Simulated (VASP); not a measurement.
Crystal: ScS.

```
CELL_PARAMETERS angstrom
0.00000 2.80541 2.80541
2.80541 0.00000 2.80541
2.80541 2.80541 0.00000
ATOMIC_POSITIONS crystal
Sc 0.00000 0.00000 0.00000
S 0.75000 0.75000 0.75000
```

The cell was built by a generator and needn't be a form met in nature.

- Program: VASP 6.6.1
- Task: relaxation of cell and atoms
- Functional: PBE
- Potentials or basis: VASP PAW PBE potentials, release 64 (Sc_sv, S)
- Cutoff: 520 eV
- k mesh: 6 × 6 × 6
- Occupations: gaussian, width 0.15 eV
- Spin: no spin polarisation

At the start: pressure 6.3 GPa; volume 22.08 Å³/atom.

Question: Where does the relaxation end?

Answer: Over 3 steps the energy falls by 35.0 meV/atom and the volume is 23.95 Å³/atom (+8.5 %); space group F-43m (No. 216, to 0.05 Å).

The path:
```csv
step,energy change (eV),largest force (eV/Å),pressure (GPa),volume (Å³)
1,0.0000,0.0000,6.27,44.16
2,-0.0522,0.0000,-2.93,49.91
3,-0.0700,0.0000,-0.32,47.90
```

Final structure:
```xyz
2
Lattice="0.0000 2.8825 2.8825 2.8825 0.0000 2.8825 2.8825 2.8825 0.0000" Properties=species:S:1:pos:R:3 pbc="T T T"
Sc    0.0000    0.0000    0.0000
S     4.3238    4.3238    4.3238
```

Time and hardware: the PBE cell relaxation behind this (2 atoms in its input) took 6.7 s on one MPI rank of Intel Xeon 6975P-C (Granite Rapids). Command: `mpirun -np 1 vasp_std > vasp.out`. The host was shared, so the time is rough.
